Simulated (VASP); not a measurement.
# BaS: excited state by fixed occupations

BaS, molecule in box, 2 atoms in the cell. R2SCAN, excited states by fixed occupations; PAW potentials S, Ba_sv (PBE set).

Electron moved: highest filled to lowest empty level; Vacuum (Å): 12.

## Input

INCAR.step1:
```
SYSTEM = BaS
PREC = Accurate
ENCUT = 650
EDIFF = 1E-6
NELM = 200
ALGO = Normal
ISMEAR = 0
SIGMA = 0.01
LREAL = .False.
LASPH = .True.
LMAXMIX = 4
LORBIT = 11
LWAVE = .True.
LCHARG = .False.
METAGGA = R2SCAN
LMIXTAU = .True.
ISYM = 0
ISPIN = 2
MAGMOM = 2*0
NBANDS = 16
NUPDOWN = 0
```

INCAR.step2:
```
SYSTEM = BaS
PREC = Accurate
ENCUT = 650
EDIFF = 1E-6
NELM = 300
ALGO = Damped
ISMEAR = -2
SIGMA = 0.01
LREAL = .False.
LASPH = .True.
LMAXMIX = 4
LORBIT = 11
LWAVE = .False.
LCHARG = .False.
METAGGA = R2SCAN
LMIXTAU = .True.
ISYM = 0
ISPIN = 2
MAGMOM = 2*0
NBANDS = 16
ISTART = 1
TIME = 0.4
LDIAG = .False.
FERWE = 8*1 8*0
FERDO = 7*1 1*0 1*1 7*0
```

INCAR.step3, as INCAR.step2 but for:
```
- FERWE = 8*1 8*0
- FERDO = 7*1 1*0 1*1 7*0
+ FERWE = 9*1 7*0
+ FERDO = 7*1 9*0
```

KPOINTS:
```
k-points
0
Gamma
  1 1 1
```

POSCAR:
```
BaS
1.0
   12.0000000000      0.0000000000      0.0000000000
    0.0000000000     12.3000000000      0.0000000000
    0.0000000000      0.0000000000     15.1070000000
S Ba
1 1
Direct
    0.5000000000      0.5000000000      0.4170141800
    0.5000000000      0.5000000000      0.5829858200
```

Commands (each step's output is kept before the next begins):
```
cat potpaw_PBE.64/S/POTCAR potpaw_PBE.64/Ba_sv/POTCAR > POTCAR
cp INCAR.step1 INCAR
mpirun -np 4 vasp_gam > vasp.out
cp WAVECAR WAVECAR.0
cp INCAR.step2 INCAR
mpirun -np 4 vasp_gam > vasp.out
cp WAVECAR.0 WAVECAR
cp INCAR.step3 INCAR
mpirun -np 4 vasp_gam > vasp.out
```

## Result

- Vertical excitation (eV): 1.86
- Triplet (eV): 1.82
- Singlet after spin purification (eV): 1.90

Limits: The excited determinant mixes singlet and triplet.

VASP 6.6.1 took 1307 s on 4 cores (Intel Xeon Platinum 8124M @ 3.00GHz (Skylake/Cascade Lake)), a shared host.
